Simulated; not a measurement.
Start of a relaxation of LaB4:

```
CELL_PARAMETERS angstrom
3.49890 0.00000 0.00000
0.00000 3.49890 0.00000
0.00000 0.00000 4.53596
ATOMIC_POSITIONS crystal
La 0.50000 0.50000 0.00000
B 0.19156 0.50000 0.50000
B 0.80844 0.50000 0.50000
B 0.50000 0.19156 0.50000
B 0.50000 0.80844 0.50000
```

Level of theory: DFT PBE, scalar-relativistic, plane waves, PAW. Cutoff 420 eV, Gaussian smearing, Γ-centred meshes. Cell and atoms relax first on a coarse mesh and then on a finer one. In between, the cell is made exact in the group found at 0.06 Å. In metals the finer mesh still leaves noise of several meV/atom or more. The steps can't lower the symmetry of their start. No spin polarisation.

A guess keeps its type if space group and coordination stay and the shape of the cell changes little (axis ratios within about 15 %, angles within 6°); the volume may change.

Q: Does it keep its structure type, or change into something else?

A: It keeps its type. The symmetry stays P4/mmm (No. 123). The volume per atom grows by 50.4 %, from 11.1 to 16.7 Å³. The shortest distance goes from 1.34 Å (B–B) to 1.61 Å (B–B). The ratio c/a of the conventional cell changes by a factor of 0.88. Counting neighbours within 15 % of an atom's shortest distance, the start has B 3, La 8 and the end B 3, La 8.

The zero of energy is the elements' standard structures at the same level; no fitted shifts are applied.

Q: At what energy does it end?

A: +0.42 eV/atom. The separate elements lie lower, so it is unstable against them.

The last run used a 10×10×8 mesh (in the run's order of axes) for its 5-atom cell and Gaussian smearing of 0.10 eV. The cell is a metal run without spin; a magnetic state may lie lower. A structure relaxed within its symmetry needn't be a true minimum.

Wall times with 5 atoms in the input, where recorded: PBE single point, 1.7 s; PBE cell relaxation (2 runs), 21 to 48 s each. They ran on one thread of Intel Xeon at 2.7 GHz. Launch command: `dft run input.yaml --threads 1 --pin off --max-ram 2560MiB --backend cpu --events-out ev --progress --plain --runs-dir out`. The times give a sense of scale, and aren't a controlled comparison. The hosts were shared with other jobs. The program was a development build.
